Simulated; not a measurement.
**SiO₂: stable or not**

It was reached by relaxing an invented guess, and it needn't be the stable form of this composition.

Method: DFT PBE+D3(BJ), scalar-relativistic, plane waves, PAW. Plane waves to 420 eV, a 10×10×6 mesh through Γ for the 3-atom cell and 0.02 eV Gaussian smearing; no spin polarisation.

```cif
data_structure
_symmetry_space_group_name_H-M 'P 1'
_symmetry_Int_Tables_number 1
_cell_length_a 4.8310
_cell_length_b 4.8310
_cell_length_c 4.8310
_cell_angle_alpha 32.298
_cell_angle_beta 32.298
_cell_angle_gamma 32.298
_cell_volume 28.62
loop_
_atom_site_label
_atom_site_type_symbol
_atom_site_fract_x
_atom_site_fract_y
_atom_site_fract_z
_atom_site_occupancy
Si1 Si 0.50000 0.50000 0.50000 1
O1 O 0.23332 0.23332 0.23332 1
O2 O 0.76668 0.76668 0.76668 1
```

Energies over the elements count from the elements' standard structures at the same level (O₂ as a molecule), with no fitted energy shifts.

Problem. These tests were run: energy against the elements; phonons on a 4×4×2 q mesh; elastic tensor. What do they show?

Solution.

```json
{"test": "energy against the elements", "result": "−2.538 eV/atom"}
{"test": "phonons on a 4×4×2 q mesh", "result": "no imaginary mode on the mesh"}
{"test": "elastic tensor", "result": "least eigenvalue 9 GPa"}
```

It fails none of these tests. Whether a mixture of other phases lies lower isn't tested here.

The end has C2/m (No. 12) at a tolerance of 0.01 Å; the cell shown is made exact in the group found at 0.02 Å. The run for the phonons used a 12×12×6 k mesh. The run for the elastic tensor used a 12×12×6 k mesh.

Wall times, where recorded: PBE+D3(BJ) single point (3 atoms), 0.86 s; PBE+D3(BJ) cell relaxation (3 atoms), 12 s; PBE+D3(BJ) elastic-constant run (3 atoms), 2.3 min; PBE+D3(BJ) phonon run, 10 min. They ran on one thread of Intel Xeon 6975P-C (Granite Rapids). Launch command: `dft run input.yaml --threads 1 --pin off --max-ram 2560MiB --backend cpu --events-out ev --progress --plain --runs-dir out`. This isn't a like-for-like benchmark. The hosts were shared with other jobs. The program was a development build.
